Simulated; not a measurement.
A relaxation of cell and atoms of a 12-atom cell of ZrSn₃O₈ built on the cubic fluorite structure (relaxed group Cmmm) with a plane-wave code, at the level PBEsol. It starts from the PBE minimum.

```yaml
crystal:
  lattice:
    - [3.6910840317, -5.1405197938, 0.0]
    - [3.6910840317, 5.1405197938, 0.0]
    - [0.0, 0.0, 3.580180919]
  atoms:
    - { symbol: Zr, position: [0.0, 0.0, 0.0] }
    - { symbol: O, position: [0.3742370467, 0.6257629533, 0.5] }
    - { symbol: O, position: [0.1251285276, 0.8748714724, 0.5] }
    - { symbol: Sn, position: [0.5, 0.0, 0.5] }
    - { symbol: O, position: [0.8746263933, 0.6256310219, 0.0] }
    - { symbol: O, position: [0.6256310219, 0.8746263933, 0.0] }
    - { symbol: Sn, position: [0.0, 0.5, 0.5] }
    - { symbol: O, position: [0.3743689781, 0.1253736067, 0.0] }
    - { symbol: O, position: [0.1253736067, 0.3743689781, 0.0] }
    - { symbol: Sn, position: [0.5, 0.5, 0.0] }
    - { symbol: O, position: [0.8748714724, 0.1251285276, 0.5] }
    - { symbol: O, position: [0.6257629533, 0.3742370467, 0.5] }
kpoints:
  mp_grid: { grid: [4, 4, 6] }
hamiltonian:
  xc: pbesol
scf:
  occupations: { method: fermi_dirac, width: 0.02 }
relax:
  f_tol: 0.005
  cell: {}
```

The trajectory has 8 recorded frames, each with positions in Å and forces in eV/Å. Some frames, the last among them, repeat a geometry solved again on a basis re-selected at its cell; pressure is positive in compression.

Step 1: energy 0.0 meV/atom from step 1, largest force component 0.022 eV/Å, pressure -6.73 GPa
```xyz
12
Lattice="3.6911 -5.1405 0.0000 3.6911 5.1405 0.0000 0.0000 0.0000 3.5802" Properties=species:S:1:pos:R:3:forces:R:3 pbc="T T T"
Zr    0.0000    0.0000    0.0000    0.0000    0.0000    0.0000
O     3.6911    1.2930    1.7901    0.0000   -0.0070    0.0000
O     3.6911    3.8541    1.7901    0.0000    0.0223    0.0000
Sn    1.8455   -2.5703    1.7901    0.0000    0.0000    0.0000
O     5.5376   -1.2800    0.0000    0.0051   -0.0090    0.0000
O     5.5376    1.2800    0.0000    0.0051    0.0090    0.0000
Sn    1.8455    2.5703    1.7901    0.0000    0.0000    0.0000
O     1.8446   -1.2800    0.0000   -0.0051   -0.0090    0.0000
O     1.8446    1.2800    0.0000   -0.0051    0.0090    0.0000
Sn    3.6911    0.0000    0.0000    0.0000    0.0000    0.0000
O     3.6911   -3.8541    1.7901    0.0000   -0.0223    0.0000
O     3.6911   -1.2930    1.7901    0.0000    0.0070    0.0000
```

Step 2: energy -10.0 meV/atom from step 1, largest force component 0.068 eV/Å, pressure +1.06 GPa
```xyz
12
Lattice="3.6472 -5.0778 0.0000 3.6472 5.0778 0.0000 0.0000 0.0000 3.5362" Properties=species:S:1:pos:R:3:forces:R:3 pbc="T T T"
Zr    0.0000    0.0000    0.0000    0.0000    0.0000    0.0000
O     3.6472    1.2797    1.7681    0.0000   -0.0115    0.0000
O     3.6472    3.8052    1.7681    0.0000   -0.0677    0.0000
Sn    1.8236   -2.5389    1.7681    0.0000    0.0000    0.0000
O     5.4720   -1.2619    0.0000   -0.0582   -0.0520    0.0000
O     5.4720    1.2619    0.0000   -0.0582    0.0520    0.0000
Sn    1.8236    2.5389    1.7681    0.0000    0.0000    0.0000
O     1.8224   -1.2619    0.0000    0.0582   -0.0520    0.0000
O     1.8224    1.2619    0.0000    0.0582    0.0520    0.0000
Sn    3.6472    0.0000    0.0000    0.0000    0.0000    0.0000
O     3.6472   -3.8052    1.7681    0.0000    0.0677    0.0000
O     3.6472   -1.2797    1.7681    0.0000    0.0115    0.0000
```

Step 3: energy -9.9 meV/atom from step 1, largest force component 0.020 eV/Å, pressure -0.05 GPa
```xyz
12
Lattice="3.6507 -5.0861 0.0000 3.6507 5.0861 0.0000 0.0000 0.0000 3.5435" Properties=species:S:1:pos:R:3:forces:R:3 pbc="T T T"
Zr    0.0000    0.0000    0.0000    0.0000    0.0000    0.0000
O     3.6507    1.2799    1.7718    0.0000   -0.0031    0.0000
O     3.6507    3.8094    1.7718    0.0000    0.0036    0.0000
Sn    1.8253   -2.5431    1.7718    0.0000    0.0000    0.0000
O     5.4742   -1.2675    0.0000    0.0024    0.0195    0.0000
O     5.4742    1.2675    0.0000    0.0024   -0.0195    0.0000
Sn    1.8253    2.5431    1.7718    0.0000    0.0000    0.0000
O     1.8271   -1.2675    0.0000   -0.0024    0.0195    0.0000
O     1.8271    1.2675    0.0000   -0.0024   -0.0195    0.0000
Sn    3.6507    0.0000    0.0000    0.0000    0.0000    0.0000
O     3.6507   -3.8094    1.7718    0.0000   -0.0036    0.0000
O     3.6507   -1.2799    1.7718    0.0000    0.0031    0.0000
```

Step 4: energy -9.9 meV/atom from step 1, largest force component 0.004 eV/Å, pressure -0.01 GPa
```xyz
12
Lattice="3.6507 -5.0853 0.0000 3.6507 5.0853 0.0000 0.0000 0.0000 3.5435" Properties=species:S:1:pos:R:3:forces:R:3 pbc="T T T"
Zr    0.0000    0.0000    0.0000    0.0000    0.0000    0.0000
O     3.6507    1.2795    1.7717    0.0000    0.0036    0.0000
O     3.6507    3.8089    1.7717    0.0000   -0.0040    0.0000
Sn    1.8253   -2.5427    1.7717    0.0000    0.0000    0.0000
O     5.4743   -1.2664    0.0000    0.0005    0.0004    0.0000
O     5.4743    1.2664    0.0000    0.0005   -0.0004    0.0000
Sn    1.8253    2.5427    1.7717    0.0000    0.0000    0.0000
O     1.8271   -1.2664    0.0000   -0.0005    0.0004    0.0000
O     1.8271    1.2664    0.0000   -0.0005   -0.0004    0.0000
Sn    3.6507    0.0000    0.0000    0.0000    0.0000    0.0000
O     3.6507   -3.8089    1.7717    0.0000    0.0040    0.0000
O     3.6507   -1.2795    1.7717    0.0000   -0.0036    0.0000
```

Step 5: energy -9.9 meV/atom from step 1, largest force component 0.000 eV/Å, pressure 0.00 GPa
```xyz
12
Lattice="3.6495 -5.0856 0.0000 3.6495 5.0856 0.0000 0.0000 0.0000 3.5442" Properties=species:S:1:pos:R:3:forces:R:3 pbc="T T T"
Zr    0.0000    0.0000    0.0000    0.0000    0.0000    0.0000
O     3.6495    1.2797    1.7721    0.0000    0.0004    0.0000
O     3.6495    3.8090    1.7721    0.0000   -0.0003    0.0000
Sn    1.8248   -2.5428    1.7721    0.0000    0.0000    0.0000
O     5.4726   -1.2665    0.0000   -0.0005    0.0002    0.0000
O     5.4726    1.2665    0.0000   -0.0005   -0.0002    0.0000
Sn    1.8248    2.5428    1.7721    0.0000    0.0000    0.0000
O     1.8265   -1.2665    0.0000    0.0005    0.0002    0.0000
O     1.8265    1.2665    0.0000    0.0005   -0.0002    0.0000
Sn    3.6495    0.0000    0.0000    0.0000    0.0000    0.0000
O     3.6495   -3.8090    1.7721    0.0000    0.0003    0.0000
O     3.6495   -1.2797    1.7721    0.0000   -0.0004    0.0000
```

Step 6: energy -8.0 meV/atom from step 1, largest force component 0.000 eV/Å, pressure -0.26 GPa
```xyz
12
Lattice="3.6495 -5.0856 0.0000 3.6495 5.0856 0.0000 0.0000 0.0000 3.5442" Properties=species:S:1:pos:R:3:forces:R:3 pbc="T T T"
Zr    0.0000    0.0000    0.0000    0.0000    0.0000    0.0000
O     3.6495    1.2797    1.7721    0.0000    0.0002    0.0000
O     3.6495    3.8090    1.7721    0.0000    0.0001    0.0000
Sn    1.8248   -2.5428    1.7721    0.0000    0.0000    0.0000
O     5.4726   -1.2665    0.0000    0.0000    0.0002    0.0000
O     5.4726    1.2665    0.0000    0.0000   -0.0002    0.0000
Sn    1.8248    2.5428    1.7721    0.0000    0.0000    0.0000
O     1.8265   -1.2665    0.0000    0.0000    0.0002    0.0000
O     1.8265    1.2665    0.0000    0.0000   -0.0002    0.0000
Sn    3.6495    0.0000    0.0000    0.0000    0.0000    0.0000
O     3.6495   -3.8090    1.7721    0.0000   -0.0001    0.0000
O     3.6495   -1.2797    1.7721    0.0000   -0.0002    0.0000
```

Step 7: energy -8.1 meV/atom from step 1, largest force component 0.001 eV/Å, pressure 0.00 GPa
```xyz
12
Lattice="3.6466 -5.0833 0.0000 3.6466 5.0833 0.0000 0.0000 0.0000 3.5444" Properties=species:S:1:pos:R:3:forces:R:3 pbc="T T T"
Zr    0.0000    0.0000    0.0000    0.0000    0.0000    0.0000
O     3.6466    1.2789    1.7722    0.0000    0.0013    0.0000
O     3.6466    3.8073    1.7722    0.0000   -0.0001    0.0000
Sn    1.8233   -2.5417    1.7722    0.0000    0.0000    0.0000
O     5.4681   -1.2661    0.0000   -0.0006    0.0007    0.0000
O     5.4681    1.2661    0.0000   -0.0006   -0.0007    0.0000
Sn    1.8233    2.5417    1.7722    0.0000    0.0000    0.0000
O     1.8252   -1.2661    0.0000    0.0006    0.0007    0.0000
O     1.8252    1.2661    0.0000    0.0006   -0.0007    0.0000
Sn    3.6466    0.0000    0.0000    0.0000    0.0000    0.0000
O     3.6466   -3.8073    1.7722    0.0000    0.0001    0.0000
O     3.6466   -1.2789    1.7722    0.0000   -0.0013    0.0000
```

Step 8: energy -8.0 meV/atom from step 1, largest force component 0.001 eV/Å, pressure -0.01 GPa
```xyz
12
Lattice="3.6466 -5.0833 0.0000 3.6466 5.0833 0.0000 0.0000 0.0000 3.5444" Properties=species:S:1:pos:R:3:forces:R:3 pbc="T T T"
Zr    0.0000    0.0000    0.0000    0.0000    0.0000    0.0000
O     3.6466    1.2789    1.7722    0.0000    0.0013    0.0000
O     3.6466    3.8073    1.7722    0.0000    0.0000    0.0000
Sn    1.8233   -2.5417    1.7722    0.0000    0.0000    0.0000
O     5.4681   -1.2661    0.0000   -0.0006    0.0007    0.0000
O     5.4681    1.2661    0.0000   -0.0006   -0.0007    0.0000
Sn    1.8233    2.5417    1.7722    0.0000    0.0000    0.0000
O     1.8252   -1.2661    0.0000    0.0006    0.0007    0.0000
O     1.8252    1.2661    0.0000    0.0006   -0.0007    0.0000
Sn    3.6466    0.0000    0.0000    0.0000    0.0000    0.0000
O     3.6466   -3.8073    1.7722    0.0000    0.0000    0.0000
O     3.6466   -1.2789    1.7722    0.0000   -0.0013    0.0000
```

The walk took 6 steps, besides SCFs solved again on a fresh basis, and changed the volume by -3.3 %. The last SCF, on a fresh basis, lies 8.0 meV an atom below the first. Final cell: space group Cmmm (No. 65), orthorhombic; a = 7.293 Å, b = 10.167 Å, c = 3.544 Å in the conventional setting, 10.95 Å³ an atom. Around Zr lie 8 O at 2.18–2.22 Å; around O lie 4 Sn at 2.19–2.22 Å; around O lie 2 Zr at 2.18 Å and 2 Sn at 2.22 Å; around Sn lie 8 O at 2.18–2.22 Å; around O lie 3 Sn at 2.18–2.22 Å and 1 Zr at 2.22 Å; around Sn lie 8 O at 2.19–2.22 Å.

It took 33 s on 1 × NVIDIA H100 80GB HBM3 with 2 threads of AMD EPYC 7R13 Processor (Zen 3), on a shared host, load about 0.8 per core; peak host memory 1.2 GiB.

The cell comes from a prototype generator: it can be a known phase or a hypothetical one. Spin polarisation is off.
